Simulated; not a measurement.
# YAu: from a trial structure to a relaxed crystal

Method: DFT PBE, scalar-relativistic, plane waves, PAW. Cutoff 420 eV, Γ-centred k mesh, Gaussian smearing, no spin polarisation in the final step.

YAu was placed on the tungsten carbide structure type (P-6m2, No. 187), with Y in place of W, Au in place of C, at a guessed volume.

```
CELL_PARAMETERS angstrom
3.76983 0.00000 0.00000
-1.88491 3.26477 0.00000
0.00000 0.00000 3.67689
ATOMIC_POSITIONS crystal
Y 0.00000 0.00000 0.00000
Au 0.66667 0.33333 0.50000
```

Cell and atoms relax at zero pressure; the relaxation can't lower the symmetry of the start. After a coarse first stage the cell is made exact in the group found at 0.06 Å.

The zero of energy is the elements' standard structures at the same level; no fitted shifts are applied.

Q: Describe the relaxed structure.

A: It keeps P-6m2 (No. 187). The result has the tungsten carbide structure. Conventional cell: a = 3.975 Å, c = 3.817 Å. Y is coordinated by 6 Au at 2.98 Å; around Au lie 6 Y at 2.98 Å.

```
Y Au
1.0
     3.97539    0.00000    0.00000
    -1.98770    3.44279    0.00000
     0.00000    0.00000    3.81659
Y Au
1 1
Direct
  0.00000 0.00000 0.00000
  0.66667 0.33333 0.50000
```

Q: What are its volume, energy, density and gap?

A: The volume per atom is 26.12 Å³, the density is 9.09 g/cm³ and the energy over the elements is -0.76 eV/atom. The gap on the 18×18×14 mesh is 0 eV (a metal).

The final run used a 18×18×14 mesh on its 2-atom cell and 0.10 eV smearing. The k mesh leaves about 4 meV/atom of noise in metals. Spin–orbit coupling is left out. Symmetry constrained the relaxation, so the result can be a saddle point.

Cost: 3 runs of about 1.2 core-minutes in all, on Intel Xeon 6975P-C (Granite Rapids) (shared hosts).